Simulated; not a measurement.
# Sn2Se3: reading a single point

```yaml
crystal:
  lattice:
    - [3.43146, 5.94346, 0.00000]
    - [-3.43146, 5.94346, 0.00000]
    - [-3.43146, 1.98115, 6.43406]
  atoms:
    - { symbol: Sn, position: [0.50000, 0.00000, 0.50000] }
    - { symbol: Sn, position: [0.00000, 0.00000, 0.00000] }
    - { symbol: Sn, position: [0.33330, 0.33340, 0.99990] }
    - { symbol: Sn, position: [0.66670, 0.66660, 0.00010] }
    - { symbol: Se, position: [0.58330, 0.16670, 0.75000] }
    - { symbol: Se, position: [0.25000, 0.83330, 0.75000] }
    - { symbol: Se, position: [0.91670, 0.50000, 0.75000] }
    - { symbol: Se, position: [0.41670, 0.83330, 0.25000] }
    - { symbol: Se, position: [0.75000, 0.16670, 0.25000] }
    - { symbol: Se, position: [0.08330, 0.50000, 0.25000] }
```

The numbers come from plane-wave PAW DFT: PBE, no spin polarisation, 420 eV, 6×6×6 Γ-centred k points, fermi-dirac occupations (width 0.1 eV). Nothing was relaxed.

- Formation energy: -0.27 eV an atom against the elements' usual phases (free molecules for gases, crystals otherwise, with no correction for O₂ or N₂), so it is bound against them; other compounds may still compete. Relaxing would lower it.
- Electronic structure: It is a metal, with about 4 states/eV a cell as the mean within 0.25 eV of the Fermi level, mostly Se p (56 %) and Sn s (29 %).
- Charges: Bader charges in e: Sn +0.97 to +1.06, Se -0.69. In the mean Sn gives up most and Se takes most.
- Forces: The largest is on Sn3 (and as large on other atoms): 0.69 eV/Å, components (0.00, 0.00, -0.69). It makes 55° with the line to a nearest neighbour, Se5 at 2.80 Å.

Origin: a known structure type with other elements, at an estimated volume, so it need not be a known compound. Caveats: many states at the Fermi level without spin polarisation, so a magnetic state may lie lower.

The run behind this (10 atoms in its input) took 2.8 min of wall time on one thread (processor not recorded). Launch command: `dft run input.yaml --threads 1 --pin off --max-ram 2560MiB --backend cpu --events-out ev --progress --plain --runs-dir out`. The program was a development build.
